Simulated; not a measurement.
Computed with DFT PBE, scalar-relativistic, plane waves, PAW. Cutoff 420 eV, Γ-centred meshes of about 0.25 Å⁻¹ or finer for metals and 0.3 Å⁻¹ for insulators (2π included), Gaussian smearing. Collinear spin where magnetic atoms keep a moment.

A search over trial structures of Li3TiO3 gave this relaxed cell. It has no moments.

```xyz
7
Lattice="4.0522 0.0000 0.0000 0.0000 4.0522 0.0000 0.0000 0.0000 4.0522" Properties=species:S:1:pos:R:3 pbc="T T T"
Li    0.0000    2.0261    2.0261
Li    2.0261    0.0000    2.0261
Li    2.0261    2.0261    0.0000
Ti    0.0000    0.0000    0.0000
O     2.0261    0.0000    0.0000
O     0.0000    2.0261    0.0000
O     0.0000    0.0000    2.0261
```

Question: Is this structure dynamically stable?

Answer: As far as tested, yes. The phonons on a 2×2×2 q mesh of the computed 7-atom cell show no imaginary mode. (Phonon run: 8×8×8 k mesh, Gaussian smearing of 0.10 eV.) After random moves of the atoms it relaxes back. The optical modes at Γ run from 303 to 517 cm⁻¹, and the highest mode on the mesh lies at 619 cm⁻¹. Around Li lie 4 O at 2.03 Å, 4 Ti at 2.87 Å and 8 Li at 2.87 Å; Ti has 6 O at 2.03 Å and 12 Li at 2.87 Å; O has 2 Ti at 2.03 Å and 4 Li at 2.03 Å.

Phonons of metals hang on the k mesh and the smearing.

Wall times, where recorded: PBE cell relaxation (7 atoms), 87 s on one thread; PBE phonon run, 7.6 min on 3 threads. They ran on Intel Xeon at 2.5 GHz (Skylake/Cascade Lake). Each time covers all that its run computed. The hosts were shared with other jobs. The program was a development build.
